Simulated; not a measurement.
NaF, CsCl type at its r2SCAN geometry, run in a plane-wave code at 4 levels of theory. (Calculated; spin-unpolarised; the phase may be known or hypothetical.)

The r2SCAN input:
```yaml
crystal:
  lattice:
    - [2.7934851918, 0.0, 0.0]
    - [0.0, 2.7934851918, 0.0]
    - [0.0, 0.0, 2.7934851918]
  atoms:
    - { symbol: Na, position: [0.0, 0.0, 0.0] }
    - { symbol: F, position: [0.5, 0.5, 0.5] }
kpoints:
  mp_grid: { grid: [10, 10, 10] }
  band_path:
    path:
      - [0.0, 0.0, 0.0]
      - [0.0, 0.5, 0.0]
      - [0.5, 0.5, 0.0]
      - [0.5, 0.5, 0.5]
      - [0.0, 0.5, 0.5]
    npoints: 1
hamiltonian:
  xc: r2scan
scf:
  occupations: { method: fixed }
  n_extra_bands: 4
output:
  forces: true
  stress: true
  eigenvalues: true
```

Main results, then, where recorded, the levels near the gap in eV from the Fermi energy (columns number the bands from 0), one row a point of the path (Γ, X, M, R, M):
```
Crystal: 2 atoms, lattice volume = 21.799 Å³
Symmetry: 48 space group operations
Space group: Pm-3m (ITA 221)
```
```
Basis set: ecut = 500 eV, 515 PW (Γ)
Bands: 12, of which v1, the nominal top of the filled ones, is band 8 counted from 1 (7 counted from 0)
k-points: 56 of 1000
Free energy (F): -2301.086119 eV
Fermi energy:    2.311678 eV
--- Stress (GPa, compression-positive) ---
       -0.006428       0.000000       0.000000
        0.000000      -0.006428       0.000000
        0.000000       0.000000      -0.006428
  P = ⅓ Tr σ = -0.0064 GPa (-0.064 kbar)
```
```tsv
band_3	band_4	band_5	band_6	band_7	band_8	band_9	band_10
-20.529	-20.529	-0.341	-0.341	-0.341	7.058	16.792	16.792
-20.500	-19.926	-2.628	-0.212	-0.212	11.883	12.974	20.975
-20.498	-20.477	-1.895	-1.895	0.000	13.070	16.457	16.457
-20.709	-20.260	-1.673	-1.673	-1.673	15.504	15.504	15.504
-20.498	-20.477	-1.895	-1.895	0.000	13.070	16.457	16.457
```

With r2SCAN the valence top lies at M and the conduction bottom at Γ, 7.06 eV higher; the smallest vertical gap, at Γ, is 7.40 eV.

Q: Another run on the same cell gave
```
Basis set: ecut = 420 eV, 437 PW (Γ)
Bands: 12, of which v1, the nominal top of the filled ones, is band 8 counted from 1 (7 counted from 0)
k-points: 20 of 216
hybrid outer 1: dexx = +3.380e-3 eV, tail = 8.69e-6 eV
hybrid outer 2: dexx = +1.182e-7 eV, tail = 3.39e-9 eV, Δε = 2.74e-3 eV
Free energy (F): -2297.110114 eV
Fermi energy:    1.263382 eV
--- Stress (GPa, compression-positive) ---
        1.804585       0.000000       0.000000
        0.000000       1.804585       0.000000
        0.000000       0.000000       1.804585
  P = ⅓ Tr σ = 1.8046 GPa (18.046 kbar)
```
```tsv
band_3	band_4	band_5	band_6	band_7	band_8	band_9	band_10
-21.434	-21.434	-0.352	-0.352	-0.352	8.331	18.040	18.040
-21.403	-20.535	-2.739	-0.220	-0.220	13.199	14.324	22.278
-21.380	-20.930	-1.984	-1.984	0.000	14.279	17.825	17.825
-21.616	-20.680	-1.752	-1.752	-1.752	16.752	16.752	16.752
-21.380	-20.930	-1.984	-1.984	0.000	14.279	17.825	17.825
```
Which level of theory and mesh gave it?

A: It is HSE06, judged by the exchange loop and the size of the gap (a near hybrid could fit too), on 6×6×6; the blocks that differ from the first input, but for the band path:
```yaml
kpoints:
  mp_grid: { grid: [6, 6, 6] }
hamiltonian:
  xc: hse06
```
HSE06 gives an indirect gap of 8.33 eV, from M to Γ; the least direct gap is 8.68 eV at Γ. The mean pressure is +1.8 GPa (compression positive), so HSE06 would enlarge the cell's volume. (The program warns that its thresholds are loose for a hybrid's stress.)

Q: In the first input these blocks are replaced (the band path and keys that only write files left aside):
```yaml
kpoints:
  mp_grid: { grid: [6, 6, 6] }
hamiltonian:
  xc: pbe0
```
What comes out?

A:
```
Basis set: ecut = 420 eV, 437 PW (Γ)
Bands: 12, of which v1, the nominal top of the filled ones, is band 8 counted from 1 (7 counted from 0)
k-points: 20 of 216
hybrid outer 1: dexx = +4.232e-3 eV, tail = 1.22e-5 eV
hybrid outer 2: dexx = +1.981e-7 eV, tail = 5.65e-9 eV, Δε = 2.55e-3 eV
Free energy (F): -2297.365991 eV
Fermi energy:    0.844095 eV
--- Stress (GPa, compression-positive) ---
        1.696534       0.000000       0.000000
        0.000000       1.696534       0.000000
        0.000000       0.000000       1.696534
  P = ⅓ Tr σ = 1.6965 GPa (16.965 kbar)
```
```tsv
band_3	band_4	band_5	band_6	band_7	band_8	band_9	band_10
-21.432	-21.432	-0.351	-0.351	-0.351	9.098	18.811	18.811
-21.401	-20.536	-2.757	-0.221	-0.221	13.975	15.118	23.055
-21.378	-20.934	-1.996	-1.996	0.000	15.060	18.614	18.614
-21.615	-20.683	-1.761	-1.761	-1.761	17.532	17.532	17.532
-21.378	-20.934	-1.996	-1.996	0.000	15.060	18.614	18.614
```
PBE0 gives an indirect gap of 9.10 eV, from M to Γ; the least direct gap is 9.45 eV at Γ. At this geometry PBE0 finds +1.7 GPa, compression counted positive: its own equilibrium volume is larger. The stress of a hybrid is loosely converged here.

Hartree-Fock. Against the first input these blocks differ (the band path and keys that only write files left aside):
```yaml
kpoints:
  mp_grid: { grid: [6, 6, 6] }
hamiltonian:
  xc: hf
```

```
Basis set: ecut = 420 eV, 437 PW (Γ)
Bands: 12, of which v1, the nominal top of the filled ones, is band 8 counted from 1 (7 counted from 0)
k-points: 20 of 216
hybrid outer 1: dexx = +2.034e-1 eV, tail = 2.70e-3 eV
hybrid outer 2: dexx = +1.762e-4 eV, tail = 1.84e-5 eV, Δε = 5.31e-2 eV
hybrid outer 3: dexx = +7.545e-7 eV, tail = 9.24e-8 eV, Δε = 3.15e-3 eV
hybrid outer 4: dexx = +6.644e-9 eV, tail = 7.89e-9 eV, Δε = 1.26e-4 eV, ΔF = 5.78e-30 eV/Å
Free energy (F): -2279.299976 eV
Fermi energy:    -4.450465 eV
--- Stress (GPa, compression-positive) ---
        1.131831       0.000000       0.000000
        0.000000       1.131831       0.000000
        0.000000       0.000000       1.131831
  P = ⅓ Tr σ = 1.1318 GPa (11.318 kbar)
```
```tsv
band_3	band_4	band_5	band_6	band_7	band_8	band_9	band_10
-25.388	-25.388	-0.391	-0.391	-0.391	18.500	28.237	28.237
-25.358	-24.764	-2.937	-0.246	-0.246	23.629	25.001	32.631
-25.511	-25.337	-2.220	-2.220	0.000	24.549	28.639	28.774
-25.559	-25.237	-1.987	-1.987	-1.987	27.153	27.153	27.153
-25.511	-25.337	-2.220	-2.220	0.000	24.549	28.639	28.774
```

The Hartree-Fock gap is indirect, 18.50 eV (M to Γ), below the direct gap of 18.89 eV at Γ. The mean pressure is +1.1 GPa (compression positive), so Hartree-Fock would enlarge the cell's volume. (The program warns that its thresholds are loose for a hybrid's stress.)

The hybrids run on coarser meshes, which limits their stresses and small splittings of levels.

Totals of different functionals can't be compared.

The meshes of the hybrids are coarse, so their gaps aren't converged to the digits shown.

Time and hardware: 7 timed runs behind this (inputs of 2 atoms) took 4.2 to 75 s of wall time each (median 32 s), on 2 threads of Intel Xeon at 2.5 GHz (Skylake/Cascade Lake). Among them: PBE band structure, 4.2 s; r2SCAN single point, 8.8 s; r2SCAN relaxation, 21 s; PBE relaxation, 32 s; PBE0 single point, 71 s; HSE06 single point, 75 s. Launch command: `dft run input.yaml --threads 2 --pin off --max-ram 2211MiB --backend cpu --events-out ev --progress --plain --runs-dir out`. This isn't a like-for-like benchmark. The hosts were shared with other jobs. The program was a development build.
